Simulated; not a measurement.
# HfO2 with Au replacing Hf: Gradients around a point defect

Defect: Au replacing Hf, cell charge -1, 48 atoms; a supercell of HfO2 (baddeleyite type, P2_1/c) built from an entry of the Crystallography Open Database (COD), with the ions relaxed around the defect (PBE).

```cif
data_structure
_symmetry_space_group_name_H-M 'P 1'
_symmetry_Int_Tables_number 1
_cell_length_a 9.4761
_cell_length_b 8.4981
_cell_length_c 9.4761
_cell_angle_alpha 110.817
_cell_angle_beta 113.644
_cell_angle_gamma 108.209
_cell_volume 553.51
loop_
_atom_site_label
_atom_site_type_symbol
_atom_site_fract_x
_atom_site_fract_y
_atom_site_fract_z
_atom_site_occupancy
Au1 Au 0.10233 0.20506 0.14332 1
Hf2 Hf 0.63286 0.74516 0.15571 1
Hf3 Hf 0.62502 0.24193 0.65948 1
Hf4 Hf 0.12179 0.74150 0.65954 1
Hf5 Hf 0.41698 0.50934 0.62480 1
Hf6 Hf 0.91704 0.00813 0.62988 1
Hf7 Hf 0.92487 0.51276 0.13613 1
Hf8 Hf 0.41731 0.00952 0.13199 1
Hf9 Hf 0.86938 0.75126 0.84400 1
Hf10 Hf 0.37724 0.26042 0.84109 1
Hf11 Hf 0.37804 0.75768 0.33828 1
Hf12 Hf 0.87592 0.26135 0.34071 1
Hf13 Hf 0.58054 0.49931 0.36544 1
Hf14 Hf 0.08099 0.98841 0.36862 1
Hf15 Hf 0.08784 0.49453 0.87319 1
Hf16 Hf 0.58170 0.99143 0.86432 1
O17 O 0.62201 0.46517 0.60351 1
O18 O 0.12304 0.96597 0.60532 1
O19 O 0.12863 0.49348 0.10507 1
O20 O 0.62521 0.97141 0.10389 1
O21 O 0.13848 0.28350 0.39628 1
O22 O 0.64248 0.79233 0.40129 1
O23 O 0.64141 0.28835 0.91129 1
O24 O 0.13661 0.78536 0.90910 1
O25 O 0.40783 0.56829 0.42159 1
O26 O 0.88434 0.04359 0.40140 1
O27 O 0.87529 0.52672 0.89104 1
O28 O 0.37842 0.03588 0.89702 1
O29 O 0.85965 0.71518 0.59176 1
O30 O 0.36130 0.21777 0.59354 1
O31 O 0.37020 0.72081 0.09093 1
O32 O 0.86684 0.21465 0.08685 1
O33 O 0.33671 0.20745 0.21309 1
O34 O 0.84095 0.69660 0.23477 1
O35 O 0.84063 0.20266 0.71048 1
O36 O 0.33885 0.70537 0.70999 1
O37 O 0.51023 0.54719 0.88253 1
O38 O 0.00989 0.03496 0.88056 1
O39 O 0.00814 0.54210 0.38626 1
O40 O 0.50511 0.04822 0.38430 1
O41 O 0.65998 0.79910 0.78789 1
O42 O 0.16142 0.29605 0.78806 1
O43 O 0.16634 0.80283 0.30446 1
O44 O 0.65749 0.29616 0.28976 1
O45 O 0.49193 0.45742 0.11218 1
O46 O 0.93226 0.88330 0.09941 1
O47 O 0.99335 0.45454 0.61377 1
O48 O 0.49510 0.95979 0.61609 1
```

Sites (sets of like atoms) are named by element and the number of their first atom in this list.

The defect sits at fractional position (0.1023, 0.2051, 0.1433).

The numbers come from a DFT calculation (r2SCAN, plane waves and PAW, scalar-relativistic, 500 eV cutoff, Γ-centred 3×3×3 k-points, Fermi–Dirac smearing 0.01 eV, cell charge -1).

Conventions: |V_zz| ≥ |V_yy| ≥ |V_xx|, η = (V_xx − V_yy)/V_zz, C_Q = eQV_zz/h.

Moments used: Q(197Au) = 547.0 mb; Q(17O) = -25.58 mb; Q(177Hf) = 3365 mb.

The last gradient column comes from a run on the pure host: its own cell of 12 atoms at the same lattice, r2SCAN, 5×5×5 k-points, ions relaxed with PBE. Small differences can come from the two k-meshes.

Task: List the sites by distance from the defect with their parameters.

Result: The run is not spin-polarised.

```
site  atoms alike  distance (Å)  to the next image (Å)  V_zz (10²¹ V/m²)     η  C_Q (MHz)  V_zz (η) in the pure host
  Au            1          0.00                   8.50             -43.6  0.27       -576            Hf 12.84 (0.16)
 O38            1          1.99                   7.17             12.78  0.33      -7.91               -1.31 (0.86)
 O33            1          2.04                   7.55             13.01  0.33      -8.05               -1.31 (0.86)
 O21            1          2.09                   7.47              8.77  0.19      -5.42               -1.12 (0.97)
 O32            1          2.11                   7.45              9.05  0.08      -5.60               -1.12 (0.97)
 O46            1          2.48                   6.55             -2.53  0.68       1.57               -1.31 (0.86)
 O19            1          2.55                   6.02             -1.69  0.48       1.05               -1.12 (0.97)
 O25            1          2.71                   5.89             -4.16  0.17       2.58               -1.12 (0.97)
 Hf9            1          3.11                   6.06             13.36  0.46       1087               12.84 (0.16)
Hf14            1          3.30                   6.32              28.1  0.49       2284               12.84 (0.16)
 Hf7            1          3.53                   5.56             12.83  0.61       1044               12.84 (0.16)
 Hf3            1          5.18                   5.20             16.42  0.46       1336               12.84 (0.16)
 O37            1          5.32                   5.41              1.51  0.83     -0.936               -1.31 (0.86)
```

The nearest sites are listed, then the nearest (where missing) and the farthest of each element, and those where the tensor moves most: 13 of 48 sites, with |V_zz| up to 22.7 on the others.

Against the pure host, among the host's own atoms, the gradient tensor moves most on Hf14 at 3.30 Å, by 16.45 along its most changed direction (V_zz from 12.84 to 28.1); on O37, the farthest listed (5.32 Å), it moves by 0.55. On O38, O33, O21, O32, O46, O19 and O37 the largest value lies along another axis than in the host, so the two V_zz can't be compared directly.

The impurity has 4 O at 1.99–2.11 Å; also 3 O at 2.48–2.71 Å.

The defect repeats with the cell of 48 atoms, so it feels its images. Hf3 and O37 lie about as near to a second image as to the first, so V_zz and η there (zeros too) aren't those beside a lone defect. A uniform background compensates the cell's charge. Spin–orbit coupling is left out, which by the program's warning shifts gradients at and beside heavy atoms such as Au by some per cent, and by up to a factor of two. With these PAW files V_zz is typically within 2 to 3 % of all-electron values, but misses above 10 % occur on Au.

Of two timed runs behind this (inputs of 12 to 48 atoms), the shorter needed 3.3 min of wall time and the longer 6 min, on 1 to 4 threads of Arm Neoverse N1 or Arm Neoverse V2. Launch command of the longer: `dft run input.yaml --threads 4 --pin off --max-ram 10240MiB --backend cpu --events-out ev --progress --plain --runs-dir out`. The machines were shared, and the program was a development build.
